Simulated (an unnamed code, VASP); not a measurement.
TaC in VASP and in the unnamed code

INCAR

```
SYSTEM = TaC
PREC     = Accurate       ! precision mode
ENCUT    = 520            ! plane-wave cutoff, eV
EDIFF    = 1E-6           ! SCF threshold, eV
ISMEAR   = 1              ! smearing method
SIGMA    = 0.1            ! smearing width, eV
LREAL    = .False.        ! projectors in reciprocal space
LASPH    = .True.         ! aspherical terms in the spheres
NELM     = 100            ! most SCF steps
ALGO     = Fast           ! electronic algorithm
ISIF     = 2              ! what is computed and relaxed
LWAVE    = .False.        ! write WAVECAR
LCHARG   = .False.        ! write CHGCAR
LDIPOL   = .True.       
IDIPOL   = 3            
DIPOL    = 0.5 0.5 0.363
GGA      = PE             ! functional
IVDW     = 12             ! dispersion correction
NBANDS   = 40             ! bands
```

Contents of KPOINTS:

```
Automatic mesh
0
Gamma
  10 10 1
  0 0 0
```

Contents of POSCAR:

```
TaC
1.0
    3.1426988119      0.0000000000      0.0000000000
    0.0000000000      3.1426988119      0.0000000000
    0.0000000000      0.0000000000     25.5949642280
Ta C
4 4
Direct
    0.0000000000      0.0000000000      0.2344211129
    0.5000000000      0.5000000000      0.3196303917
    0.0000000000      0.0000000000      0.4061109897
    0.5000000000      0.5000000000      0.4942578261
    0.5000000000      0.5000000000      0.2344211129
    0.0000000000      0.0000000000      0.3175615886
    0.5000000000      0.5000000000      0.4069314511
    0.0000000000      0.0000000000      0.4900093435
```

Input for the unnamed code:

```yaml
crystal:
  lattice:
    - [3.1426988119, 0.0, 0.0]
    - [0.0, 3.1426988119, 0.0]
    - [0.0, 0.0, 25.594964228]
  atoms:
    - { symbol: Ta, position: [0.0, 0.0, 0.2344211129] }
    - { symbol: C, position: [0.5, 0.5, 0.2344211129] }
    - { symbol: Ta, position: [0.5, 0.5, 0.3196303917] }
    - { symbol: C, position: [0.0, 0.0, 0.3175615886] }
    - { symbol: Ta, position: [0.0, 0.0, 0.4061109897] }
    - { symbol: C, position: [0.5, 0.5, 0.4069314511] }
    - { symbol: Ta, position: [0.5, 0.5, 0.4942578261] }
    - { symbol: C, position: [0.0, 0.0, 0.4900093435] }
basis:
  ecutwfc: 420
kpoints:
  mp_grid: { grid: [10, 10, 1] }
hamiltonian:
  xc: pbe
  dispersion: d3bj
  pseudopotentials: { kind: paw, paw: { folder: soft_1 } }
scf:
  occupations: { method: methfessel_paxton, width: 0.1 }
  n_extra_bands: 8
  max_iter: 160
output:
  forces: true
  eigenvalues: true
efield:
  axis: 3
  dipole_correction: true
```

Alike in both runs: task single point; functional PBE; dispersion D3(BJ); k mesh 10 × 10 × 1; occupations methfessel-paxton of order 1, width 0.1 eV; no spin polarisation.

|  | VASP | unnamed code |
| --- | --- | --- |
| version | VASP 6.6.1 | unnamed code |
| potentials or method | VASP PAW PBE potentials, release 64 (Ta_pv, C) | scalar-relativistic, plane waves, PAW |
| plane-wave cutoff (eV) | 520 | 420 |
| valence electrons in the cell | 60 | 68 |

|  | VASP | unnamed code | unnamed code less VASP |
| --- | --- | --- | --- |
| gap on the k mesh at the Fermi level (eV) | none | none | - |
| rms of the force components (eV/Å) | 0.917 | 0.916 | -0.0010 |

A gap of «none» marks a metal or a gap that the smearing closes. With one functional, cell and mesh, what is left measures potentials, basis and numerics. The two sets of potentials don't hold the same shells in valence. The unnamed code warned: «vacuum_below_fermi».

The runs have no spin-orbit coupling, so splittings on Ta are missing.

Time and hardware:

|  | VASP | unnamed code |
| --- | --- | --- |
| wall time | not given | 8.3 s |
| run on | 1 core | 4 threads |
| processor | AMD EPYC 7R43 (Zen 3) | Arm Neoverse V1 |
| launch command | `mpirun -np 1 vasp_std > vasp.out` | `dft run input.yaml --threads 4 --pin off --max-ram 10240MiB --backend cpu --events-out ev --progress --plain --runs-dir out` |

Each time is that of a single run on a shared host, so it is rough. A run may also have computed things that aren't shown. The unnamed code was a development build. These times show the scale of the cost.
